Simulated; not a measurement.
# Vibrational response of Ca$_{2}$Bi

These are results of DFT PBE, scalar-relativistic, plane waves, PAW, not measurements. Settings: 420 eV plane-wave cutoff, Γ-centred 10×10×10 mesh, Gaussian smearing of 0.10 eV. No spin polarisation. Phonons by linear response, acoustic sum rule imposed.

Equilibrium structure at this level:
```
Ca Bi
1.0
    -2.43185    2.43185    8.51323
     2.43185   -2.43185    8.51323
     2.43185    2.43185   -8.51323
Ca Bi
4 2
Direct
  0.50000 0.00000 0.50000
  0.00000 0.50000 0.50000
  0.32629 0.32629 0.00000
  0.67371 0.67371 0.00000
  0.13654 0.13654 0.00000
  0.86346 0.86346 0.00000
```

The cell was found from a structure generator's guess, not taken from experiment. In a metal, frequencies depend on the k mesh and the smearing, soft modes most. Spin–orbit coupling is left out, which matters for heavy elements.

Question: Is this structure stable against zone-centre distortions?

Answer: Yes, at Γ: no optical mode is imaginary. Strains and other wave vectors aren't tested by this run.

Question: List the optical modes at Γ (i marks imaginary ones).

Answer:
```csv
frequency (meV),degeneracy
6.4,2
10.2,1
12.0,2
14.3,2
14.6,1
14.7,2
16.6,1
19.4,1
22.6,1
26.1,2
```

Cost: the PBE phonon run behind this took 11 min of wall time on 3 threads of Intel Xeon Platinum 8175M (Skylake/Cascade Lake), with a peak memory of 4.9 GiB. The command was `dft run input.yaml --threads 3 --pin off --max-ram 7680MiB --backend cpu --events-out ev --progress --plain --runs-dir out`. The host was shared, and the program was a development build.
